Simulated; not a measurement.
# NaInP2O7: O-17 NMR of the central transition

Cell: a refined structure from the COD, its atoms then relaxed with PBE in this cell.

```xyz
44
Lattice="7.5003 0.0000 0.0000 0.0000 8.1774 0.0000 -3.7059 0.0000 9.1101" Properties=species:S:1:pos:R:3 pbc="T T T"
Na    1.0750    0.1363    2.6074
Na    4.5723    4.2250    1.9477
Na    2.7194    8.0411    6.5027
Na   -0.7779    3.9524    7.1624
In    4.6767    8.1563    2.2840
In    0.9706    4.0676    2.2711
In   -0.8823    0.0211    6.8261
In    2.8238    4.1098    6.8390
P     1.4884    1.7942    8.6978
P     0.4531    5.8829    4.9673
P     2.3060    6.3832    0.4123
P     3.3413    2.2945    4.1428
P     4.9387    6.1422    4.8890
P    -2.9972    2.0535    8.7761
P    -1.1443    2.0352    4.2211
P     6.7916    6.1239    0.3340
O    -1.1161    0.7193    3.4217
O     6.7634    4.8080    1.1333
O     4.9105    7.4581    5.6884
O    -2.9690    3.3694    7.9767
O     4.7733    6.3200    3.3784
O     0.8740    2.2313    1.1767
O    -0.9789    1.8574    5.7317
O     2.9204    5.9461    7.9334
O     3.1843    0.8596    3.6028
O     2.4631    4.9483    0.9522
O     0.6101    7.3178    5.5072
O     1.3314    3.2291    8.1579
O     5.8258    7.1627    0.8398
O    -0.1784    3.0740    3.7153
O    -2.0314    1.0147    8.2703
O     3.9729    5.1034    5.3948
O     0.8626    0.7236    7.8235
O     1.0789    4.8123    5.8417
O     2.9318    7.4538    1.2866
O     2.7156    3.3651    3.2684
O     4.8024    1.7829    1.0677
O     0.8450    5.8716    3.4873
O    -1.0079    6.3945    8.0424
O     2.9494    2.3058    5.6227
O     3.0523    1.3703    8.5264
O    -1.1109    5.4590    5.1387
O     0.7421    6.8071    0.5837
O     4.9053    2.7184    3.9714
```

Sites (sets of like atoms) are named by element and the number of their first atom in this list.

Computed with an electronic-structure code: DFT, r2SCAN, plane waves and PAW, scalar-relativistic, 500 eV cutoff, Γ-centred 3×3×3 k-points, Fermi–Dirac smearing 0.02 eV.

O-17 has I = 5/2 and Q = -25.58 mb (Pyykkö 2018); at 7.05 T its Larmor frequency is ν₀ = 40.7 MHz. Only the quadrupole interaction is simulated: positions count from each site's isotropic chemical shift, and J coupling is left out, as are shift anisotropy and dipolar coupling, which fast spinning averages.

(1) What does the O-17 spectrum (fast magic-angle spinning) show for each site?

## Answers

(1) 

```csv
site,first shell,C_Q (MHz),η,P_Q (MHz),δ_QIS (ppm),breadth (kHz)
O17,"1 P at 1.54 Å, 1 In at 2.18 Å, 1 Na at 2.41 Å",-5.87,0.64,6.26,-142,13.3
O21,"1 P at 1.53 Å, 1 In at 2.14 Å, angle 128°; also 1 Na at 2.54 Å",-5.74,0.50,5.97,-129,12.2
O25,"1 P at 1.54 Å, 1 In at 2.18 Å; also 2 Na at 2.44–3.10 Å",-5.53,0.69,5.95,-128,12.0
O29,"1 P at 1.51 Å, 1 In at 2.10 Å, angle 156°",-6.77,0.10,6.78,-167,15.0
O33,"1 P at 1.52 Å, 1 In at 2.13 Å; also 1 Na at 2.44 Å",-6.64,0.21,6.69,-162,14.9
O37,"1 P at 1.53 Å, 1 In at 2.18 Å, angle 124°; also 1 Na at 2.61 Å",-5.80,0.38,5.94,-128,12.0
O41,"2 P at 1.62–1.63 Å, angle 137°; also 1 Na at 2.54 Å, 1 In at 3.23 Å",-8.32,0.41,8.55,-265,25.0
```

δ_QIS = −(ν_Q²/30ν₀²)[I(I+1) − 3/4](1 + η²/3) × 10⁶ ppm with ν_Q = 3|C_Q|/[2I(2I−1)]; it falls as 1/B₀² in ppm, and the breadth as 1/B₀ in kHz.

The broadest static pattern spans 73 kHz. The table holds for spinning faster than that; slower spinning leaves sidebands.

At O21, O29, O33 and O37 V_zz points along the shorter of its two bonds, to P (within 10°) in each case. At O41 V_zz runs parallel to the line that joins its two neighbours (within 2°).

The largest force is 0.6 eV/Å, so the atoms aren't at the calculated equilibrium and relaxing them would move these values. Without spin–orbit coupling (the program notes it for In) the gradients can shift by some per cent, and by up to a factor of two, as the program warns.

The run took 2.4 min of wall time (9.3 min of CPU time) and 4.1 GiB at its peak, on 4 threads of Arm Neoverse N1 (aarch64; 56 cores open to the job, memory cap 8.0 GiB, no GPU), a shared host with a load of 0.9 a core.
